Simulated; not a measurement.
Computed with DFT PBE, scalar-relativistic, plane waves, PAW. All cells share a 420 eV cutoff and Γ-centred k meshes spaced at most about 0.3 Å⁻¹ (about 0.25 or finer for metals, 2π included). Collinear spin in cells that started with moments and kept them past the coarse steps, no spin elsewhere.

Temperature and zero-point effects are left out. All come from trial cells, and lower structures may exist.

Question: Order these relaxed structures of CaOsO2 by energy, lowest first, with the energy over the lowest of them.
A.

Space group P4/mmm (No. 123). a = 2.874 Å, b = 2.874 Å, c = 6.362 Å, α = 90.00°, β = 90.00°, γ = 90.00°
```
atom  site  symmetry       x       y       z
  Ca    1d     4/mmm  0.5000  0.5000  0.5000
  Os    1a     4/mmm  0.0000  0.0000  0.0000
   O    2g       4mm  0.0000  0.0000  0.2973
```

B.

Space group Pmmm (No. 47). a = 2.866 Å, b = 6.209 Å, c = 6.244 Å, α = 90.00°, β = 90.00°, γ = 90.00°
```json
{"atom": "Ca", "site": "1f", "symmetry": "mmm", "x": "0.5000", "y": "0.5000", "z": "0.0000"}
{"atom": "Ca", "site": "1b", "symmetry": "mmm", "x": "0.5000", "y": "0.0000", "z": "0.0000"}
{"atom": "Os", "site": "2n", "symmetry": "m2m", "x": "0.0000", "y": "0.1826", "z": "0.5000"}
{"atom": "O", "site": "4u", "symmetry": "m..", "x": "0.0000", "y": "0.2503", "z": "0.2015"}
```

Answer: B (0 meV/atom), A (161 meV/atom). Forms: B Pmmm; A P4/mmm. Counting O atoms around Ca and Os (those within 1.25 times the shortest such distance or 1.15 times the sum of covalent radii): B has Ca 8, Os 2; A has Ca 8, Os 2.

Spin–orbit coupling, which can matter for Os, is left out. Cells relaxed within their symmetry can be saddle points. The Pmmm cell of CaOsO2 came from shaking the P4/mmm one. Some structure types and database cells were kept out of the candidates from the start, so a known form may be missing.

Time and hardware: of two of the runs behind this (PBE cell relaxation; inputs of 4 to 8 atoms), the shorter took 2.5 min of wall time and the longer 2.8 min, on one thread of Arm Neoverse V2. Launch command: `dft run input.yaml --threads 1 --pin off --max-ram 2560MiB --backend cpu --events-out ev --progress --plain --runs-dir out`. The hosts were shared, and the program was a development build.
